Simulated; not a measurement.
Theory: DFT PBE, scalar-relativistic, plane waves, PAW. All cells share a 420 eV cutoff and Γ-centred k meshes spaced about 0.3 Å⁻¹ or finer (0.25 for metals, 2π included). No spin polarisation.

All energies are static (0 K, no zero-point motion).

Two forms of Zn₄SeO₃ were relaxed alike.

A.

```yaml
crystal:
  lattice:
    - [4.89227, 0.00000, 0.00000]
    - [0.00000, 4.89227, 0.00000]
    - [0.00000, 0.00000, 4.89227]
  atoms:
    - { symbol: Zn, position: [0.27737, 0.27737, 0.27737] }
    - { symbol: Zn, position: [0.27737, 0.72263, 0.72263] }
    - { symbol: Zn, position: [0.72263, 0.27737, 0.72263] }
    - { symbol: Zn, position: [0.72263, 0.72263, 0.27737] }
    - { symbol: Se, position: [0.00000, 0.00000, 0.00000] }
    - { symbol: O, position: [0.50000, 0.50000, 0.00000] }
    - { symbol: O, position: [0.50000, 0.00000, 0.50000] }
    - { symbol: O, position: [0.00000, 0.50000, 0.50000] }
```

B.

```yaml
crystal:
  lattice:
    - [3.45578, 0.00000, 0.00000]
    - [-1.72789, 2.99280, 0.00000]
    - [0.00000, 0.00000, 11.38049]
  atoms:
    - { symbol: Zn, position: [0.66667, 0.33333, 0.10421] }
    - { symbol: Zn, position: [0.66667, 0.33333, 0.54750] }
    - { symbol: Zn, position: [0.00000, 0.00000, 0.32616] }
    - { symbol: Zn, position: [0.00000, 0.00000, 0.76934] }
    - { symbol: Se, position: [0.00000, 0.00000, 0.99133] }
    - { symbol: O, position: [0.66667, 0.33333, 0.27694] }
    - { symbol: O, position: [0.66667, 0.33333, 0.72460] }
    - { symbol: O, position: [0.00000, 0.00000, 0.50173] }
```

Question: Which form is favoured at zero pressure, and by what margin per atom?

Answer: A is lower, by 12 meV/atom. A has Se and O ordered on zinc blende sites, space group P-43m (No. 215), 14.6 Å³/atom and no gap on its mesh; B has Se and O ordered on wurtzite sites, space group P3m1 (No. 156), 14.7 Å³/atom and no gap. In A, Zn is surrounded by 3 O at 2.05 Å and 1 Se at 2.35 Å; Se has 4 Zn at 2.35 Å; O has 4 Zn at 2.05 Å. In B, around Zn on its first site lie 1 O at 1.97 Å and 3 Se at 2.37 Å; around Se lie 3 Zn at 2.37 Å and 1 Zn at 2.53 Å; O on its first site has 4 Zn at 1.97–2.07 Å; 5 more sites not described. Both come from trial cells of a structure search, whose lowest cell (P6_3mc, 14.6 Å³/atom) lies 50 meV/atom below the lower of the two.

The k mesh leaves some 4 meV/atom of noise in the energy of each metallic cell. The zero gap of P-43m, P3m1 may come from the functional, which often closes small gaps. Trial moments fell under 0.15 μB along the way in P-43m and P3m1; another start might hold them. With atoms moved at random, A came back. B had no clear such test and can be a saddle point. Some candidate types were left out of the draw beforehand, so a known form may be missing.

Wall time of the runs, where recorded: PBE single point (4 runs, 8 atoms), 33 to 45 s each; PBE cell relaxation (3 runs, 8 to 16 atoms), 77 s to 6.2 min each. They ran on one thread of Intel Xeon at 2.5 GHz (Skylake/Cascade Lake). Launch command: `dft run input.yaml --threads 1 --pin off --max-ram 2560MiB --backend cpu --events-out ev --progress --plain --runs-dir out`. Each time covers all that its run computed. The hosts were shared, and the program was a development build.
